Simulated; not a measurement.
**ThGe2 (AlB2 type): equation of state**

How stiff is ThGe2 (AlB2 type)? Energies and pressures are computed at volumes on both sides of the relaxed cell and fitted. The start comes from a prototype table, not from a measured structure.

Computed with an electronic-structure code (DFT PBEsol, scalar-relativistic, plane waves, PAW, unless a step's input says otherwise).

3 further runs of the same task are left out: 1 that didn't finish, 2 set aside as unsound or not needed.

**1. The structure to begin with**

The structure is hexagonal, space group P6/mmm (No. 191). The conventional cell has a = 4.378 Å, b = 4.378 Å, c = 3.997 Å, α = 90.00°, β = 90.00°, γ = 120.00°. Th (site symmetry 6/mmm) has 12 Ge at 3.22 Å as nearest neighbours. Ge (site symmetry -6m2) has 3 Ge at 2.53 Å as nearest neighbours.

As a file:

```
CELL_PARAMETERS angstrom
4.37795 0.00000 0.00000
-2.18898 3.79142 0.00000
0.00000 0.00000 3.99722
ATOMIC_POSITIONS crystal
Th 0.00000 0.00000 0.00000
Ge 0.33333 0.66667 0.50000
Ge 0.66667 0.33333 0.50000
```

An earlier run at PBEsol left this cell at 22.116 Å³/atom and 0.00 GPa (8×8×8 mesh).

Volume factors to run: 0.980, 1.020, 0.960, 1.040.

**2. Scaling the volume by 0.980**

input.yaml

```yaml
crystal:
  lattice:
    - [4.3485691878, 0.0, 0.0]
    - [-2.1742845939, 3.7659713868, 0.0]
    - [0.0, 0.0, 3.9703931319]
  atoms:
    - { symbol: Th, position: [0.0, 0.0, 0.0] }
    - { symbol: Ge, position: [0.3333333333, 0.6666666667, 0.5] }
    - { symbol: Ge, position: [0.6666666667, 0.3333333333, 0.5] }
basis:
  ecutwfc: 420
  ecutrho_ratio: 4
kpoints:
  mp_grid: { grid: [8, 8, 8] }
hamiltonian:
  xc: pbesol
scf:
  occupations: { method: gaussian, width: 0.05 }
output:
  forces: true
  stress: true
  eigenvalues: true
relax:
  f_tol: 0.01
  max_steps: 40
  cell: { stress_tol: 0.1, fix: [volume] }
```

Launch:

```console
dft run input.yaml --threads 4 --pin off --max-ram 4096MiB --backend cpu --events-out ev --progress --plain --runs-dir out
```

The log of the run, shortened:

```text
Warning: RAYON_NUM_THREADS=4 ignored (pool sized by the plan → 4); use --threads N
[...]
Pseudopotentials: kind: paw
Pseudopotential: Th, paw, valence charge 12, recommended cutoff 420 eV (normal), Th.paw
Pseudopotential: Ge, paw, valence charge 14, recommended cutoff 420 eV (normal), Ge.paw
Functional definition: PBEsol
[...]
Crystal: 3 atoms, lattice volume = 65.021 Å³
Basis set: ecut = 420 eV, 1291 PW (Γ), exchange–correlation on 60×60×54 points (8 copies of the dense FFT grid, shifted against one another)
Bands: 24, of which v1, the nominal top of the filled ones, is band 20 counted from 1 (19 counted from 0)
Symmetry: 24 space group operations
Space group: P6/mmm (ITA 191), of the structure as read, at distance tolerance 4.0e-5 Å
k-points: 50 of 512
[...]
SCF iter   1: F=—  HF=-21564.838552 eV  |F-HF|=—  |Δ(HF+E_count)|=         —  Δρ=3.75e-3  dr2=1.62e-2  ethr=1.77e-3  ⟨swp⟩=4.8  Hψ=4684  notcnv=0
[...]
relax step   1: F+E_penalty+E_count = -21564.83137741 eV  Δ(F+E_penalty+E_count) = +0.000e0 eV  max|allowed force component| = 2.467e-16 eV/Å  Δτ_max = 0.0000 Å  P = +2.015 GPa  Ω = 65.021 Å³  fix = [volume]  reactions: volume +2.015 GPa  (7 SCF iters, dr2 threshold 1.00e-7 eV, accepted)
[...]
relax step   2: F+E_penalty+E_count = -21564.83137741 eV  Δ(F+E_penalty+E_count) = -3.740e-9 eV  max|allowed force component| = 1.480e-16 eV/Å  Δτ_max = 0.0000 Å  P = +2.015 GPa  Ω = 65.021 Å³  fix = [volume]  reactions: volume +2.015 GPa  stress off target by 6.23e-2 GPa on what of the [...]
SCF converged after 4 iterations
Free energy (F): -21564.831377 eV
[...]
E sigma→0 (E₀):  -21564.830157 eV
Entropy (-TS):   -0.002442 eV (-0.814 meV/atom)
Fermi energy:    14.331961 eV
[...]
--- Forces (eV/Å), atoms counted from 1 ---
  atom   1  Th    -0.00000000    -0.00000000     0.00000000
  atom   2  Ge     0.00000000     0.00000000     0.00000000
  atom   3  Ge     0.00000000    -0.00000000     0.00000000
[...]
--- Stress (GPa, compression-positive) ---
        2.046048       0.000000       0.000000
       -0.000000       2.046048       0.000000
        0.000000       0.000000       1.952538
  P = ⅓ Tr σ = 2.0149 GPa (20.149 kbar)
--- Band table (eV; the first three rows and the last of 50) ---
  k-point 0: bands = ["-25.3633", "-10.1822", "-10.1822", "-10.1196", "-10.1005", "-10.1005", "-10.0822", "-10.0822", "-9.9992", "-9.9992", "-9.9440", "-3.2027", "-3.2027", "-3.1092", "2.1632", "10.5670", "10.7705", "10.7705", "12.7256", "12.8842", "14.8720", "14.8720", "16.1677", "16.1677"]
[...]
--- Relaxed structure (1 steps of the walk, 1 accepted, 1 SCFs on fresh bases) ---
  F+E_penalty+E_count = -21564.83137741 eV   max|allowed force component| = 1.480e-16 eV/Å   (the final SCF, on the basis selected at the relaxed cell)
  cell:  # Å, volume = 65.0215 Å³
    - [4.348569187829408, 0.0, 0.0]
    - [-2.174284593914704, 3.765971386774532, 0.0]
    - [0.0, 0.0, 3.9703931319]
  atoms:
    - { symbol: Th, position: [0.0, 0.0, 0.0] }
    - { symbol: Ge, position: [0.3333333333333333, 0.6666666666666666, 0.5] }
    - { symbol: Ge, position: [0.6666666666666666, 0.3333333333333333, 0.5] }
```

Run time: 4.9 s. Hardware: 4 threads of Arm Neoverse N1, shared host; peak memory 0.43 GiB.

Relaxation path:

| step | energy from step 1 (meV/atom) | largest force component (eV/Å) | pressure (GPa) | volume (Å³/atom) |
| --- | --- | --- | --- | --- |
| 1 | 0.0 | 0.000 | 2.01 | 21.674 |
| 2 | 0.0 | 0.000 | 2.01 | 21.674 |

Step 1 is the start. Step 2 repeats the geometry before it on a plane-wave basis chosen anew for the final cell, which leaves the energy as it was.

This gives: volume 21.674 Å³/atom, pressure 2.01 GPa, a metal on this mesh.

**3. Scaling the volume by 1.020**

input.yaml, as its differences from that of step 2:

```diff
@@ -2,5 +2,5 @@
   lattice:
-    - [4.3485691878, 0.0, 0.0]
-    - [-2.1742845939, 3.7659713868, 0.0]
-    - [0.0, 0.0, 3.9703931319]
+    - [4.40694621, 0.0, 0.0]
+    - [-2.203473105, 3.8165273709, 0.0]
+    - [0.0, 0.0, 4.0236933595]
   atoms:
```

Launch:

```console
dft run input.yaml --threads 4 --pin off --max-ram 4096MiB --backend cpu --events-out ev --progress --plain --runs-dir out
```

The log of the run, shortened:

```text
Warning: RAYON_NUM_THREADS=4 ignored (pool sized by the plan → 4); use --threads N
[...]
[... 4 set-up lines as earlier in the session ...]
[...]
Crystal: 3 atoms, lattice volume = 67.675 Å³
Basis set: ecut = 420 eV, 1339 PW (Γ), exchange–correlation on 60×60×54 points (8 copies of the dense FFT grid, shifted against one another)
Bands: 24, of which v1, the nominal top of the filled ones, is band 20 counted from 1 (19 counted from 0)
[... 1 set-up line as earlier in the session ...]
Space group: P6/mmm (ITA 191), of the structure as read, at distance tolerance 4.1e-5 Å
k-points: 50 of 512
[...]
SCF iter   1: F=—  HF=-21564.839504 eV  |F-HF|=—  |Δ(HF+E_count)|=         —  Δρ=3.78e-3  dr2=1.90e-2  ethr=1.77e-3  ⟨swp⟩=4.7  Hψ=4670  notcnv=0
[...]
  atom   2  Ge     0.00000000    -0.00000000     0.00000000
  atom   3  Ge     0.00000000     0.00000000     0.00000000
[...]
--- Stress (GPa, compression-positive) ---
       -1.854911       0.000000       0.000000
        0.000000      -1.854911       0.000000
        0.000000       0.000000      -1.799810
  P = ⅓ Tr σ = -1.8365 GPa (-18.365 kbar)
--- Band table (eV; the first three rows and the last of 50) ---
[... band rows left out ...]
[...]
--- Relaxed structure (1 steps of the walk, 1 accepted, 1 SCFs on fresh bases) ---
  F+E_penalty+E_count = -21564.83185986 eV   max|allowed force component| = 2.220e-16 eV/Å   (the final SCF, on the basis selected at the relaxed cell)
  cell:  # Å, volume = 67.6754 Å³
    - [4.40694620995869, 0.0, 0.0]
    - [-2.203473104979345, 3.8165273709357757, 0.0]
    - [0.0, 0.0, 4.0236933595]
  atoms:
    - { symbol: Th, position: [0.0, 0.0, 0.0] }
    - { symbol: Ge, position: [0.33333333333333326, 0.6666666666666665, 0.49999999999999994] }
    - { symbol: Ge, position: [0.6666666666666666, 0.33333333333333326, 0.49999999999999994] }
```

It took 5.1 s on 4 threads of Arm Neoverse N1, shared host; peak memory 0.44 GiB.

Step by step:

| step | energy from step 1 (meV/atom) | largest force component (eV/Å) | pressure (GPa) | volume (Å³/atom) |
| --- | --- | --- | --- | --- |
| 1 | 0.0 | 0.000 | -1.84 | 22.558 |
| 2 | 0.0 | 0.000 | -1.84 | 22.558 |

Step 1 is the start. Step 2 repeats the geometry before it on a plane-wave basis chosen anew for the final cell, which leaves the energy as it was.

In short: volume 22.558 Å³/atom, pressure -1.84 GPa, metallic.

**4. Volume × 0.960**

input.yaml, as its differences from that of step 3:

```diff
@@ -2,5 +2,5 @@
   lattice:
-    - [4.40694621, 0.0, 0.0]
-    - [-2.203473105, 3.8165273709, 0.0]
-    - [0.0, 0.0, 4.0236933595]
+    - [4.3187835326, 0.0, 0.0]
+    - [-2.1593917663, 3.7401762527, 0.0]
+    - [0.0, 0.0, 3.9431978049]
   atoms:
```

Launch:

```console
dft run input.yaml --threads 4 --pin off --max-ram 4096MiB --backend cpu --events-out ev --progress --plain --runs-dir out
```

The log of the run, shortened:

```text
Warning: RAYON_NUM_THREADS=4 ignored (pool sized by the plan → 4); use --threads N
[...]
[... 4 set-up lines as earlier in the session ...]
[...]
Crystal: 3 atoms, lattice volume = 63.695 Å³
Basis set: ecut = 420 eV, 1219 PW (Γ), exchange–correlation on 60×60×54 points (8 copies of the dense FFT grid, shifted against one another)
Bands: 24, of which v1, the nominal top of the filled ones, is band 20 counted from 1 (19 counted from 0)
[... 2 set-up lines as earlier in the session ...]
k-points: 50 of 512
[...]
SCF iter   1: F=—  HF=-21564.812402 eV  |F-HF|=—  |Δ(HF+E_count)|=         —  Δρ=3.70e-3  dr2=1.43e-2  ethr=1.77e-3  ⟨swp⟩=4.8  Hψ=4685  notcnv=0
[...]
  atom   2  Ge    -0.00000000     0.00000000     0.00000000
  atom   3  Ge     0.00000000    -0.00000000    -0.00000000
[...]
--- Stress (GPa, compression-positive) ---
        4.226438       0.000000      -0.000000
        0.000000       4.226438      -0.000000
       -0.000000      -0.000000       4.236904
  P = ⅓ Tr σ = 4.2299 GPa (42.299 kbar)
--- Band table (eV; the first three rows and the last of 50) ---
[... band rows left out ...]
[...]
--- Relaxed structure (2 steps of the walk, 2 accepted, 1 SCFs on fresh bases) ---
  F+E_penalty+E_count = -21564.80570115 eV   max|allowed force component| = 2.837e-16 eV/Å   (the final SCF, on the basis selected at the relaxed cell)
  cell:  # Å, volume = 63.6945 Å³
    - [4.321401329420643, 0.0, 0.0]
    - [-2.1607006647103213, 3.7424433312261223, 0.0]
    - [0.0, 0.0, 3.9384218707593464]
  atoms:
    - { symbol: Th, position: [-1.5531341276246307e-34, 1.1442894750705518e-35, 0.0] }
    - { symbol: Ge, position: [0.33333333333333326, 0.6666666666666665, 0.5] }
    - { symbol: Ge, position: [0.6666666666666666, 0.33333333333333326, 0.5] }
```

Wall time 7 s (4 threads of Arm Neoverse N1, shared host); peak memory 0.43 GiB.

Relaxation path:

| step | energy from step 1 (meV/atom) | largest force component (eV/Å) | pressure (GPa) | volume (Å³/atom) |
| --- | --- | --- | --- | --- |
| 1 | 0.0 | 0.000 | 4.23 | 21.232 |
| 2 | 0.0 | 0.000 | 4.23 | 21.232 |
| 3 | 0.0 | 0.000 | 4.23 | 21.232 |

Step 1 is the start. Step 3 repeats the geometry before it on a plane-wave basis chosen anew for the final cell, which leaves the energy as it was. The run keeps the 24 symmetry operations that it found, so it can't reach a distortion that breaks them.

Result: volume 21.232 Å³/atom, pressure 4.23 GPa, a metal on this mesh.

**5. Scaling the volume by 1.040**

input.yaml, as its differences from that of step 4:

```diff
@@ -2,5 +2,5 @@
   lattice:
-    - [4.3187835326, 0.0, 0.0]
-    - [-2.1593917663, 3.7401762527, 0.0]
-    - [0.0, 0.0, 3.9431978049]
+    - [4.4355635457, 0.0, 0.0]
+    - [-2.2177817728, 3.8413107107, 0.0]
+    - [0.0, 0.0, 4.0498219706]
   atoms:
@@ -22,2 +22,6 @@
   eigenvalues: true
+  write_density: true
+  write_potential: true
+  elf: true
+  volumetric_format: npy
 relax:
```

Launch:

```console
dft run input.yaml --threads 4 --pin off --max-ram 4096MiB --backend cpu --events-out ev --progress --plain --runs-dir out
```

The log of the run, shortened:

```text
Warning: RAYON_NUM_THREADS=4 ignored (pool sized by the plan → 4); use --threads N
[...]
[... 4 set-up lines as earlier in the session ...]
[...]
Crystal: 3 atoms, lattice volume = 69.002 Å³
Basis set: ecut = 420 eV, 1339 PW (Γ), exchange–correlation on 60×60×60 points (8 copies of the dense FFT grid, shifted against one another)
Bands: 24, of which v1, the nominal top of the filled ones, is band 20 counted from 1 (19 counted from 0)
[... 2 set-up lines as earlier in the session ...]
k-points: 50 of 512
[...]
SCF iter   1: F=—  HF=-21564.817757 eV  |F-HF|=—  |Δ(HF+E_count)|=         —  Δρ=3.84e-3  dr2=2.02e-2  ethr=1.77e-3  ⟨swp⟩=4.7  Hψ=4676  notcnv=0
[...]
  atom   2  Ge     0.00000000    -0.00000000     0.00000000
  atom   3  Ge    -0.00000000     0.00000000     0.00000000
[...]
--- Stress (GPa, compression-positive) ---
       -3.535316       0.000000       0.000000
        0.000000      -3.535316       0.000000
        0.000000       0.000000      -3.426895
  P = ⅓ Tr σ = -3.4992 GPa (-34.992 kbar)
--- Band table (eV; the first three rows and the last of 50) ---
[... band rows left out ...]
[...]
--- Relaxed structure (1 steps of the walk, 1 accepted, 1 SCFs on fresh bases) ---
  F+E_penalty+E_count = -21564.80964692 eV   max|allowed force component| = 2.467e-17 eV/Å   (the final SCF, on the basis selected at the relaxed cell)
  cell:  # Å, volume = 69.0024 Å³
    - [4.435563545713638, -2.886751009007425e-11, 0.0]
    - [-2.217781772831819, 3.8413107107026234, 0.0]
    - [0.0, 0.0, 4.0498219706]
  atoms:
    - { symbol: Th, position: [0.0, 0.0, 0.0] }
    - { symbol: Ge, position: [0.3333333333333333, 0.6666666666666666, 0.4999999999999999] }
    - { symbol: Ge, position: [0.6666666666666665, 0.33333333333333326, 0.4999999999999999] }
```

It took 5.3 s on 4 threads of Arm Neoverse N1, shared host; peak memory 0.44 GiB.

Step by step:

| step | energy from step 1 (meV/atom) | largest force component (eV/Å) | pressure (GPa) | volume (Å³/atom) |
| --- | --- | --- | --- | --- |
| 1 | 0.0 | 0.000 | -3.50 | 23.001 |
| 2 | 0.0 | 0.000 | -3.50 | 23.001 |

Step 1 is the start. Step 2 repeats the geometry before it on a plane-wave basis chosen anew for the final cell, which leaves the energy as it was. The run keeps the 24 symmetry operations that it found, so it can't reach a distortion that breaks them.

Result: volume 23.001 Å³/atom, pressure -3.50 GPa, metallic.

Density in a lattice plane of the grid's cell (edges 4.44 and 4.44 Å, at 0.500 of the third edge), which holds Ge.

Ten even steps from ' ' (0.11 e/Å³) to '@' (42.86 e/Å³):
```
                                                
                                                
                                                
                                                
              ..::--::..                        
            ..==%%##--..                        
            --%%@@**::                          
          ..--++==::                            
            ......                              
                                                
                                ......          
                              ::==++--..        
                            ::**@@%%--          
                          ..--##%%==..          
                          ..::--::..            
                                                
                                                
                                                
                                                
                                                
```
Columns run along the first of these edges and rows up along the second, over one cell in 24 and 20 even steps from the bottom left corner. Atoms in the plane (fractional): Ge at (0.33, 0.67), Ge at (0.67, 0.33).

ELF in the same plane.

Ten even steps from ' ' (0.02) to '@' (0.48):
```
====++****##%%@@@@@@@@@@@@@@@@@@@@%%##**++++====
++++**##%%@@@@@@%%%%%%%%%%%%%%@@@@%%##**++++++==
++**##%%@@@@%%%%##******##%%%%@@@@%%##****++++++
**##%%@@@@%%##**==----==**##%%@@@@%%##**********
##%%@@@@%%##++::      ::++##%%@@@@%%############
%%@@@@%%##++..        ::++##%%@@@@%%%%@@@@@@%%%%
@@@@%%%%**--    ::  ..==##%%@@@@@@@@@@@@@@@@@@@@
@@@@%%##++::      ..==**%%%%@@@@@@@@%%%%%%%%@@@@
@@@@%%##++--::::--++**%%@@@@@@%%%%######%%%%%%@@
@@@@%%####++++++**##%%@@@@@@%%##**++++++####%%@@
@@@@%%%%%%######%%%%@@@@@@%%**++--::::--++##%%@@
@@@@@@%%%%%%%%@@@@@@@@%%%%**==..      ::++##%%@@
@@@@@@@@@@@@@@@@@@@@@@%%##==..  ::    --**%%%%@@
%%%%%%@@@@@@%%%%@@@@%%##++::        ..++##%%@@@@
##############%%@@@@%%##++::      ::++##%%@@@@%%
************##%%@@@@%%##**==----==**##%%@@@@%%##
++++++++****##%%@@@@%%%%##******##%%%%@@@@%%##**
++==++++++**##%%@@@@%%%%%%%%%%%%%%@@@@@@%%##**++
======++++**##%%@@@@@@@@@@@@@@@@@@@@%%##****++==
======++****##%%%%@@@@@@@@@@@@@@%%%%##****++====
```
Columns run along the first of these edges and rows up along the second, over one cell in 24 and 20 even steps from the bottom left corner. Atoms in the plane (fractional): Ge at (0.33, 0.67), Ge at (0.67, 0.33).

Both are smooth fields of the valence electrons: close to the nuclei they are not physical.

Maxima of ELF outside the ion cores: 0.67 beside Ge, off the lines to its neighbours, 1.3 Å from Ge; 0.48 on the Ge–Ge line, 1.3 Å from Ge.

ELF in the plane through atom 1 (Th) and two of its nearest Ge neighbours, 7.2 Å on a side, that atom in the middle and its first bond to the right.

Values, 10 rows by 13 columns:
```
0.50 0.73 0.30 0.83 0.24 0.47 0.44 0.11 0.25 0.44 0.47 0.58 0.61
0.55 0.70 0.22 0.80 0.25 0.40 0.38 0.08 0.22 0.53 0.34 0.21 0.24
0.14 0.36 0.48 0.25 0.19 0.32 0.41 0.52 0.62 0.53 0.25 0.19 0.32
0.60 0.49 0.37 0.29 0.18 0.29 0.44 0.28 0.13 0.29 0.59 0.59 0.47
0.18 0.13 0.41 0.31 0.37 0.78 0.26 0.80 0.37 0.36 0.48 0.14 0.15
0.15 0.14 0.48 0.36 0.37 0.80 0.26 0.78 0.37 0.31 0.41 0.13 0.18
0.47 0.59 0.59 0.29 0.13 0.28 0.44 0.29 0.18 0.29 0.37 0.49 0.60
0.32 0.19 0.25 0.53 0.62 0.52 0.41 0.32 0.19 0.25 0.48 0.36 0.14
0.24 0.21 0.34 0.53 0.22 0.08 0.38 0.40 0.25 0.80 0.22 0.70 0.55
0.61 0.58 0.47 0.44 0.25 0.11 0.44 0.47 0.24 0.83 0.30 0.73 0.50
```
Atoms in the plane (Å from the middle): Ge (-3.3, 0.0), Ge (-0.8, -3.2), Th (-2.5, 3.2), Ge (0.8, 3.2), Th (0.0, 0.0), Ge (3.3, 0.0), Th (2.5, -3.2).

**6. Energy and pressure against volume**

Energies have the smearing extrapolated to zero and count from the lowest point.

| volume (Å³/atom) | energy (meV/atom) | pressure (GPa) | gap (eV) |
| --- | --- | --- | --- |
| 21.232 | 11.49 | 4.23 | metal |
| 21.674 | 2.85 | 2.01 | metal |
| 22.116 | 0.00 | 0.00 | metal |
| 22.558 | 2.50 | -1.84 | metal |
| 23.001 | 9.85 | -3.50 | metal |

volume (Å³/atom), energy (meV/atom) and a bar:
```
    21.23       11.5 ##############################
    21.67        2.8 #######
    22.12        0.0 
    22.56        2.5 #######
    23.00        9.8 ##########################
```

**7. Results**

| quantity | value |
| --- | --- |
| V0 | 22.124 Å³/atom |
| B0 | 96 GPa |
| scatter of the fit | 0.004 meV/atom |

What this shows: The fitted minimum lies at 22.12 Å³/atom, and the bulk modulus is 96 GPa. One per cent of compression takes about 0.96 GPa. These are values at 0 K without zero-point motion. Spin–orbit coupling is left out, though the cell holds Th; in elements this heavy it can shift levels and gaps by tenths of an eV.
